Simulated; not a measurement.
The calculation used an electronic-structure code, DFT PBE, scalar-relativistic, plane waves, PAW. Several structures of Cd2TeSe5 from a search were relaxed, and the powder pattern of one of them was computed from 10° to 70° in 2θ (λ = 1.5406 Å).

Cu Kα1 powder pattern (kinematic, no thermal factors).
2θ (°) (relative intensity): 16.27 (5), 17.15 (2), 23.08 (21), 25.56 (18), 28.90 (53), 30.45 (83), 32.87 (81), 34.70 (26), 36.88 (2), 37.30 (1), 42.09 (5), 44.33 (4), 45.41 (100), 47.17 (17), 47.17 (13), 50.23 (5), 50.56 (22), 52.51 (16), 53.15 (18), 57.19 (3), 58.09 (3), 58.69 (2), 61.34 (1), 61.63 (4), 63.35 (23), 63.92 (11), 67.55 (11), 68.92 (5)

Task: Which structure gives it?
A. Space group I4/m (No. 87), tetragonal, a = 7.700 Å, c = 6.965 Å. Cd has 4 Se at 2.72 Å; Te is surrounded by 4 Se at 2.85 Å and 2 Se at 3.48 Å; Se on a site of symmetry m has 2 Cd at 2.72 Å, 1 Se at 2.74 Å and 1 Te at 2.85 Å; 1 more site not described.
B. Space group C2/m (No. 12), monoclinic, a = 8.314 Å, b = 5.695 Å, c = 8.384 Å, β = 94.5°. Around Cd lie 5 Se at 2.78–2.96 Å and 1 Te at 3.17 Å; Te is surrounded by 4 Se at 2.85–2.92 Å and 2 Cd at 3.17 Å; around Se on a site of symmetry 2/m lie 4 Se at 2.72–2.85 Å and 2 Cd at 2.89 Å; 3 more sites not described.
C. Space group Pmm2 (No. 25), orthorhombic, a = 4.395 Å, b = 4.604 Å, c = 14.388 Å. Cd on its first site has 4 Se at 2.72–2.77 Å and 4 Cd at 3.18 Å; Te is surrounded by 2 Se at 2.59 Å; Se on its first site has 4 Cd at 2.74–2.77 Å; 5 more sites not described.
D. Space group Cmm2 (No. 35), orthorhombic, a = 9.696 Å, b = 10.286 Å, c = 4.654 Å. Cd has 4 Se at 2.78 Å; Te has 2 Se at 2.63 Å and 2 Se at 2.97 Å; around Se on a site of symmetry mm2 lie 2 Se at 2.48 Å and 2 Se at 3.06 Å; 2 more sites not described.

Result: A. Its strongest line, at 2θ = 45.41°, has d = λ/(2 sin θ) = 1.996 Å and is the (3 1 2) reflection of the conventional I4/m cell with a = 7.700 Å, c = 6.965 Å. The others have their strongest lines at 22.9° (Pmm2); 26.5° (Cmm2); 29.1° (C2/m). In energy it is the lowest of those shown.

These are computed cells and needn't be stable.

Timing: 4 of the runs behind this (PBE cell relaxation; inputs of 8 atoms) took 2.5 to 15 min of wall time each, on one thread of Intel Xeon at 2.7 GHz. Launch command: `dft run input.yaml --threads 1 --pin off --max-ram 2560MiB --backend cpu --events-out ev --progress --plain --runs-dir out`. The hosts were shared, so the times are rough. The program was a development build.
